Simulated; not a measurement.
# Structure search for La2NbO5

Method: DFT PBE, scalar-relativistic, plane waves, PAW. All cells share a 420 eV cutoff and Γ-centred k meshes spaced at most about 0.3 Å⁻¹ (about 0.25 or finer for metals, 2π included). No spin polarisation.

Energies over the elements count from the elements' standard structures at the same level (O₂ as a molecule), with no fitted energy shifts.

All energies are static (0 K, no zero-point motion). The comparison covers the computed candidates alone. Kohn–Sham gaps at this level usually fall short of measured ones. In I4mm, I-4m2 an odd number of electrons in the primitive cell allows no gap without spin; a larger cell or a magnetic state could open one. A magnetic state wasn't ruled out in cells without spin, among them I4mm, I-4m2.

Invented guesses were relaxed alike, and ends that match in structure were merged. ΔE counts from the first row. Coordination counts O atoms around La and Nb (those within 1.25 times the shortest such distance or 1.15 times the sum of covalent radii, 1.27 where that leaves under three; a plus sign parts nearer from farther groups). The ends were matched against large subsets of the Crystallography Open Database and the Materials Project, so a missing match doesn't prove that a structure is unreported.

```tsv
#	reached from	type and space group	atoms	Å³/atom	coordination	ΔE (meV/atom)	gap on mesh (eV)	in databases
1	a cell proposed by chemical analogy	I4/m (No. 87)	16	15.8	La 8, Nb 4	0	1.67	no match
2	a cell proposed by chemical analogy	I4mm (No. 107)	8	15.8	La 4+4, Nb 1+4	55	0.00	no match
3	a cell proposed by chemical analogy	I-4m2 (No. 119)	8	14.3	La 2+9, Nb 6	227	0.00	no match
```

The lowest: Space group I4/m (No. 87), tetragonal, a = 9.031 Å, c = 6.195 Å. La has 8 O at 2.43–2.62 Å and 2 Nb at 3.54 Å; Nb is surrounded by 4 O at 1.94 Å, 1 Nb at 2.80 Å, 1 Nb at 3.40 Å and 4 La at 3.54 Å; around O on a site of symmetry 1 lie 1 Nb at 1.94 Å, 3 La at 2.57–2.62 Å and 5 O at 2.71–3.03 Å; O on a site of symmetry -4 has 4 La at 2.43 Å and 6 O at 2.92–3.10 Å. Its energy over the elements is −3.108 eV/atom. It lies below the elements, which doesn't yet make it stable against other compounds or structures. An observed structure of this formula, if there is one, may be missing.

```yaml
crystal:
  lattice:
    - [-4.51564, 4.51564, 3.09731]
    - [4.51564, -4.51564, 3.09731]
    - [4.51564, 4.51564, -3.09731]
  atoms:
    - { symbol: La, position: [0.17472, 0.38855, 0.56327] }
    - { symbol: La, position: [0.38855, 0.82528, 0.21382] }
    - { symbol: La, position: [0.61145, 0.17472, 0.78618] }
    - { symbol: La, position: [0.82528, 0.61145, 0.43673] }
    - { symbol: Nb, position: [0.77435, 0.77435, 0.00000] }
    - { symbol: Nb, position: [0.22565, 0.22565, 0.00000] }
    - { symbol: O, position: [0.63372, 0.53666, 0.71578] }
    - { symbol: O, position: [0.82088, 0.91794, 0.28422] }
    - { symbol: O, position: [0.91794, 0.63372, 0.09706] }
    - { symbol: O, position: [0.53666, 0.82088, 0.90294] }
    - { symbol: O, position: [0.17912, 0.08206, 0.71578] }
    - { symbol: O, position: [0.36629, 0.46334, 0.28422] }
    - { symbol: O, position: [0.46334, 0.17912, 0.09706] }
    - { symbol: O, position: [0.08206, 0.36629, 0.90294] }
    - { symbol: O, position: [0.75000, 0.25000, 0.50000] }
    - { symbol: O, position: [0.25000, 0.75000, 0.50000] }
```

The second: Space group I4mm (No. 107), tetragonal, a = 3.979 Å, c = 15.984 Å. Around La on its first site lie 4 O at 2.41 Å, 4 O at 2.70 Å and 4 Nb at 3.63 Å; La on its second site is surrounded by 4 O at 2.32 Å and 4 O at 3.10 Å; Nb has 1 O at 1.84 Å, 4 O at 2.04 Å and 4 La at 3.63 Å; O on a site of symmetry 4mm has 1 Nb at 1.84 Å; 2 more sites not described. Counting O atoms around La and Nb, the first has La 8, Nb 4 and the second has La 4+4, Nb 1+4. Cells relaxed within their symmetry can be saddle points.

```cif
data_structure
_symmetry_space_group_name_H-M 'I4mm'
_symmetry_Int_Tables_number 107
_cell_length_a 3.9787
_cell_length_b 3.9787
_cell_length_c 15.9844
_cell_angle_alpha 90.000
_cell_angle_beta 90.000
_cell_angle_gamma 90.000
_cell_volume 253.04
loop_
_atom_site_label
_atom_site_type_symbol
_atom_site_symmetry_multiplicity
_atom_site_Wyckoff_symbol
_atom_site_fract_x
_atom_site_fract_y
_atom_site_fract_z
_atom_site_occupancy
La1 La 2 a 0.00000 0.00000 0.35046 1
La2 La 2 a 0.50000 0.50000 0.19082 1
Nb1 Nb 2 a 0.50000 0.50000 0.49411 1
O1 O 2 a 0.00000 0.00000 0.10907 1
O2 O 4 b 0.50000 0.00000 0.46452 1
O3 O 4 b 0.50000 0.00000 0.26575 1
```

Some types were kept out of the candidates beforehand, so the set may lack a known form.
